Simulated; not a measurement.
Input

```yaml
crystal:
  lattice:
    - [0.0, 1.8927507171, 1.8927507171]
    - [1.8927507171, 0.0, 1.8927507171]
    - [1.8927507171, 1.8927507171, 0.0]
  atoms:
    - { symbol: Zn, position: [0.0, 0.0, 0.0] }
hamiltonian:
  xc: lda
  pseudopotentials:
    kind: paw
    paw:
      Zn: "pseudopotentials/Zn.paw"
basis:
  ecutwfc: 420
  fft_grid_basis: typed
kpoints:
  mp_grid: { grid: [16, 16, 16], shift: [0, 0, 0] }
magnetization:
  spin_polarized: false
scf:
  occupations: { method: fermi_dirac, width: 0.1 }
  lower_state_search: "off"
output:
  stress: true
```

and its output:

```
Warning: the record states the generating functional pbe (its physics header spells it `PBE`), which answers neither for hamiltonian.xc's functional nor for the lda family's — results may be inconsistent (PPs are generated against a specific XC)
Engine: dft, aarch64-unknown-linux-gnu
Pseudopotentials: kind: paw
Pseudopotential: Zn, paw, valence charge 12, recommended cutoff 420 eV (normal) 
Functional definition: SPW92
  exchange = slater_x
  correlation = pw_c
Crystal: 1 atoms, lattice volume = 13.562 Å³
Basis set: ecut = 420 eV, 283 PW (Γ)
Bands: 10, of which v1, the nominal top of the filled ones, is band 6 counted from 1 (5 counted from 0)
Symmetry: 48 space group operations
Space group: Fm-3m (ITA 225), of the structure as read, at distance tolerance 2.4e-5 Å
k-points: 145 of 4096
Non-local potential: Zn, projectors of the file, l = 0: 2, l = 1: 2, l = 2: 3, l = 3: 1
PAW form: soft (Blöchl's): semilocal exchange-correlation on the pseudo side does not see the compensation charge
PAW frozen core: Zn, regenerated for the run's functional, and the local potential with it (the file was generated under x = pbe(κ = 0.804, μ = 0.2195149727645171), c = pbe(β = 0.06672455060314922))
PAW one-centre angular grid: Zn, 590 points (default); XC on 64 Gauss nodes
Initial density: superposition of atomic densities (neutral atoms: chi_scale 0, normalization atom), corrected by the library's trained network
Initial wavefunctions: pseudopotential atomic-orbital guess
Functional: x = slater, c = lda
SCF iter   1: F=—  HF=-3246.229421 eV  |F-HF|=—  |Δ(HF+E_count)|=         —  Δρ=5.69e-3  dr2=1.50e-3  ethr=1.77e-3  ⟨swp⟩=4.8  Hψ=9302  notcnv=0
SCF iter   2: F=—  HF=-3246.229255 eV  |F-HF|=—  |Δ(HF+E_count)|=   1.66e-4  Δρ=1.80e-3  dr2=3.90e-4  ethr=1.25e-5  ⟨swp⟩=2.2  Hψ=3495  notcnv=0
SCF iter   3: F=—  HF=-3246.229105 eV  |F-HF|=—  |Δ(HF+E_count)|=   1.50e-4  Δρ=1.43e-3  dr2=9.44e-5  ethr=3.25e-6  ⟨swp⟩=2.0  Hψ=2239  notcnv=0
SCF iter   4: F=—  HF=-3246.229101 eV  |F-HF|=—  |Δ(HF+E_count)|=   3.94e-6  Δρ=3.40e-4  dr2=5.25e-6  ethr=7.86e-7  ⟨swp⟩=1.0  Hψ=1458  notcnv=0
iter 5 did not close the SCF: its close was put off for the readings that it lacked (scf_convergence_deferred on its scf_iter line)
SCF iter   5: F=-3246.229101 eV  HF=-3246.229101 eV  |F-HF|=1.03e-8  |Δ(HF+E_count)|=   1.36e-7  Δρ=4.52e-5  dr2=9.04e-8  ethr=4.38e-8  ⟨swp⟩=1.8  Hψ=1888  notcnv=0
SCF iter   6: F=-3246.229101 eV  HF=-3246.229101 eV  |F-HF|=4.20e-10  |Δ(HF+E_count)|=   5.03e-9  Δρ=4.00e-6  dr2=7.40e-10  ethr=7.53e-10  ⟨swp⟩=3.1  Hψ=5348  notcnv=0
SCF 1 converged in 6 iterations: F = -3246.229101 eV  dr2 = 7.40e-10
SCF converged after 6 iterations
Free energy (F): -3246.229101 eV
Harris-Foulkes:  -3246.229101 eV  (|F-HF|=4.20e-10)
Internal energy: -3246.218159 eV  (E = F + TS)
E sigma→0 (E₀):  -3246.223630 eV
Entropy (-TS):   -0.010941 eV (-10.941 meV/atom)
Fermi energy:    12.432536 eV
--- Per-component energies (eV) ---
  E_band       = 61.815056
  E_kinetic    = 132.617989
  E_local      = -1459.606914  (includes V_loc(G=0)·N_el)
  E_nonlocal   = 612.873752
  E_hartree    = 611.510470
  E_xc         = -136.876979
  E_vxc        = -55.189811  (∫ρ·V_xc dr)
  E_paw        = -1752.589587  (= ΣΔE_a)
  E_vpaw       = -391.901532  (= ΣTr[D̂ρ^β])
  E_aug_tail   = -0.000382  (compensation charges beyond the density's cutoff)
  E_ewald      = -1255.703650
  E_core_change = 1.557141  (= ΣΔE_core)
  E_smearing   = -0.010941  (= −TS)
  E_closure    = -0.000000  (closes the sum)
  Σ components = -3246.229101   (vs F -3246.229101, Δ=0.00e0)
--- Stress (GPa, compression-positive) ---
       -0.347086       0.000000      -0.000000
       -0.000000      -0.347086      -0.000000
        0.000000       0.000000      -0.347086
  P = ⅓ Tr σ = -0.3471 GPa (-3.471 kbar)
```

The run behind this took 0.67 s on 2 threads (processor not recorded). The program was a development build.
